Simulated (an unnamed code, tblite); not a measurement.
## A script for WS₂ (GFN2-xTB)

These are simulated results from tblite 0.8.0, not measurements. The cell was built from a prototype and was relaxed with r2SCAN+rVV10 in plane waves (unnamed code). It may be hypothetical. It is a pair of stacked sheets, repeated along a and b, with vacuum along c. All runs are without spin polarisation.

In-plane lattice: a = 3.169 Å, b = 3.169 Å, γ = 120.0°; thickness between the outer nuclei 9.98 Å. W is surrounded by 6 S at 2.41 Å; S is surrounded by 3 W at 2.41 Å.

tblite solves periodic systems at the zone centre alone, so the script builds a cluster of 3×3×1 conventional cells (54 atoms), which folds in a coarse mesh of k points.

run.py reads:

```python
import json
from ase import Atoms
from ase.build import make_supercell
from ase.units import Bohr, GPa, Hartree
from tblite.interface import Calculator

atoms = Atoms(['W', 'S', 'S', 'W', 'S', 'S'],
              cell=[[3.168865, 0.0, 0.0], [-1.584432, 2.744317, -0.0], [0.0, -0.0, 43.900141]],
              scaled_positions=[[0.333333, 0.666667, 0.240885], [0.666667, 0.333333, 0.276485], [0.666667, 0.333333, 0.205286], [0.333333, 0.666667, 0.396926], [0.666667, 0.333333, 0.432525], [0.666667, 0.333333, 0.361326]],
              pbc=True)
cluster = make_supercell(atoms, [[3, 0, 0], [0, 3, 0], [0, 0, 1]])
calc = Calculator('GFN2-xTB', cluster.numbers, cluster.positions / Bohr, lattice=cluster.cell[:] / Bohr, periodic=cluster.pbc)
calc.set('temperature', 0.02 / Hartree)
calc.set('max-iter', 150)
res = calc.singlepoint()
levels = res.get('orbital-energies') * Hartree
nv = round(res.get('orbital-occupations').sum() / 2)
cells = len(cluster) // len(atoms)
out = {'energy_per_cell': res.get('energy') * Hartree / cells, 'homo': levels[nv - 1], 'lumo': levels[nv],
       'stress': (-res.get('virial') * Hartree / cluster.get_volume() / GPa).tolist(), 'charges': res.get('charges')[:len(atoms)].tolist(), 'electrons': 2 * nv / cells}
json.dump(out, open('results.json', 'w'))
for key, value in out.items():
    print(key, value)
```

Command: `python run.py`.

What it printed:

```
------------------------------------------------------------
  cycle        total energy    energy error   density error
------------------------------------------------------------
      1     -158.3687954776  -1.5890857E+02   5.0222943E-01
      2     -123.7484818979   3.4620314E+01   1.3705112E+00
      3     -164.1232704162  -4.0374789E+01   1.9919802E-01
      4     -159.4148660674   4.7084043E+00   3.5887763E-01
      5     -163.7576079110  -4.3427418E+00   1.5271626E-01
      6     -163.5319267640   2.2568115E-01   1.4007516E-01
      7     -164.1215213826  -5.8959462E-01   8.9108093E-02
      8     -164.1553276659  -3.3806283E-02   9.4099645E-02
      9     -164.4022743604  -2.4694669E-01   5.2510023E-02
     10     -164.4583940051  -5.6119645E-02   3.5458286E-02
     11     -164.4752744360  -1.6880431E-02   1.5697527E-02
     12     -164.4808140660  -5.5396299E-03   1.6559291E-02
     13     -164.4851724050  -4.3583391E-03   6.5170045E-03
     14     -164.4855802323  -4.0782726E-04   5.2963527E-03
     15     -164.4860157838  -4.3555151E-04   5.3414322E-03
     16     -164.4862517374  -2.3595361E-04   8.7060602E-04
     17     -164.4862642062  -1.2468814E-05   4.9641295E-04
     18     -164.4862718841  -7.6779538E-06   5.6995523E-04
     19     -164.4862766063  -4.7221403E-06   1.4691678E-04
     20     -164.4862769377  -3.3138494E-07   1.7215980E-04
     21     -164.4862774640  -5.2631290E-07   1.3586788E-04
     22     -164.4862776842  -2.2023789E-07   3.2941170E-05
     23     -164.4862775996   8.4583377E-08   6.1486113E-05
     24     -164.4862776752  -7.5512958E-08   3.4029639E-05
     25     -164.4862777154  -4.0219220E-08   1.3887451E-05
------------------------------------------------------------

energy_per_cell -497.32217762492536
homo -11.50067715711053
lumo -9.974121609092998
stress [[0.829896262182584, 3.11860960062479e-05, 9.902957991501979e-12], [3.1186096006365695e-05, 0.8299194877510297, 2.7998860676066042e-12], [9.902959593328934e-12, 2.7999337156217282e-12, 2.0536275677489546]]
charges [-0.08160322789683228, 0.026180983999028417, 0.05540844012082665, -0.08160322785296803, 0.05540844010422073, 0.026180983975295676]
electrons 36.0
```

The cycle table is in hartree for the whole cluster, and the lines after it are in eV (the energy for one cell). The printed stress is in GPa and positive in compression, and the pressure is its mean diagonal, here averaged over the vacuum too.

GFN2-xTB gives a gap of 1.53 eV. On the same cell, plane-wave PBE (unnamed code, 12×12×1 k points and the special points) gives a gap of 1.65 eV and r2SCAN a gap of 1.75 eV; on shared hosts these took about 25 and 51 core-seconds on the 6-atom cell. Spin-orbit coupling, left out in all these runs, can cut or reorder the gap by tenths of an eV, up to about 1 eV with Pb or Bi. xTB was fitted to molecules, so gaps, charges and pressures of solids can be far off, and the gap also depends on the size of the cluster.

xTB was fitted mostly to molecules, and a small cluster samples few k points, so gaps, pressures and kinks along a curve can be far from a solid's.

No spin-orbit coupling is included; it can move band edges with weight on the heavy atoms by tenths of an eV.
